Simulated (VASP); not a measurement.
A run of VASP 6.6.1 is set up as follows.

Contents of INCAR:

```
SYSTEM = W8C3
PREC = Accurate
ENCUT = 520
EDIFF = 1E-6
ISMEAR = 1
SIGMA = 0.1
LREAL = .FALSE.
LASPH = .TRUE.
NELM = 100
ALGO = Normal
ISIF = 2
LWAVE = .FALSE.
LCHARG = .FALSE.
GGA = PE
IBRION = 2
NSW = 40
EDIFFG = -0.01
KPAR = 4
```

Contents of KPOINTS:

```
regular mesh
0
G
  17 17 1
  0 0 0
```

File POSCAR:

```
W8C3
1.0
    2.9970000000      0.0000000000      0.0000000000
   -1.4985000000      2.5954781351      0.0000000000
    0.0000000000      0.0000000000     30.5200000000
W C
8 3
Direct
    0.3333333333      0.6666666667      0.2293577982
    0.6666666667      0.3333333333      0.3066841415
    0.3333333333      0.6666666667      0.3840104849
    0.6666666667      0.3333333333      0.4613368283
    0.3333333333      0.6666666667      0.5386631717
    0.6666666667      0.3333333333      0.6159895151
    0.3333333333      0.6666666667      0.6933158585
    0.6666666667      0.3333333333      0.7706422018
    0.0000000000      0.0000000000      0.3453473132
    0.0000000000      0.0000000000      0.5000000000
    0.0000000000      0.0000000000      0.6546526868
```

Potentials or basis: VASP PAW PBE potentials, release 64 (W_sv, C).

Run with:

```bash
$ cat potpaw_PBE.64/W_sv/POTCAR potpaw_PBE.64/C/POTCAR > POTCAR
$ mpirun -np 4 vasp_std > vasp.out
```

(1) Predict the band gap on the k mesh.

(2) What does it give for the energy gained by relaxing?

Answers

(1) none (metal or under the smearing width).

(2) 32.6 meV/atom.

Run time: the PBE relaxation behind this (11 atoms in its input) took 44 min on 4 MPI ranks of Intel Xeon Platinum 8375C (Ice Lake). The host was shared with other jobs, which can slow a run.
